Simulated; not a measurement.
Theory: DFT PBE, scalar-relativistic, plane waves, PAW. Plane waves to 420 eV, a 9×9×9 mesh through Γ for the 3-atom cell and 0.02 eV Gaussian smearing; no spin polarisation.

Energies over the elements count from the elements' standard structures at the same level, with no fitted energy shifts. The references include grey tin.

**Question.** Find a candidate trigonal semiconductor made of S and Sn, with a gap near 1.5 eV, a formation energy near −0.38 eV/atom and a density near 3.6 g/cm³, in a cell of 3 atoms.

**Answer.** SnS2, space group R-3m (No. 166). Around Sn lie 6 S at 2.60 Å; around S lie 3 Sn at 2.60 Å.

```cif
data_structure
_symmetry_space_group_name_H-M 'R-3m:H'
_symmetry_Int_Tables_number 166
_cell_length_a 3.7027
_cell_length_b 3.7027
_cell_length_c 21.1479
_cell_angle_alpha 90.000
_cell_angle_beta 90.000
_cell_angle_gamma 120.000
_cell_volume 251.09
loop_
_atom_site_label
_atom_site_type_symbol
_atom_site_symmetry_multiplicity
_atom_site_Wyckoff_symbol
_atom_site_fract_x
_atom_site_fract_y
_atom_site_fract_z
_atom_site_occupancy
Sn1 Sn 3 a 0.00000 0.00000 0.00000 1
S1 S 6 c 0.33333 0.66667 0.93013 1
```

| Property | Result |
| --- | --- |
| Volume per atom | 27.9 Å³ |
| Density | 3.6 g/cm³ |
| Formation energy | −0.384 eV/atom |
| Gap on the 9×9×9 mesh of the 3-atom cell | 1.55 eV |

The structure comes from a generated guess, relaxed at this level; another structure or a mixture of phases may lie lower. Other answers may fit too; this one was computed.

No dispersion correction is applied, so the spacing and binding between layers, chains or molecules are poorly described. Kohn–Sham gaps at this level usually fall short of measured ones. The reference form of S is held partly by dispersion forces, which this level lacks. A structure relaxed within its symmetry needn't be a true minimum.

Wall times with 3 atoms in the input, where recorded: PBE single point, 5.9 s; PBE cell relaxation (2 runs), 22 to 52 s each. They ran on one thread of Intel Xeon Platinum 8375C (Ice Lake). Launch command: `dft run input.yaml --threads 1 --pin off --max-ram 2048MiB --backend cpu --events-out ev --progress --plain --runs-dir out`. Each time covers all that its run computed. The hosts were shared with other jobs. The program was a development build.
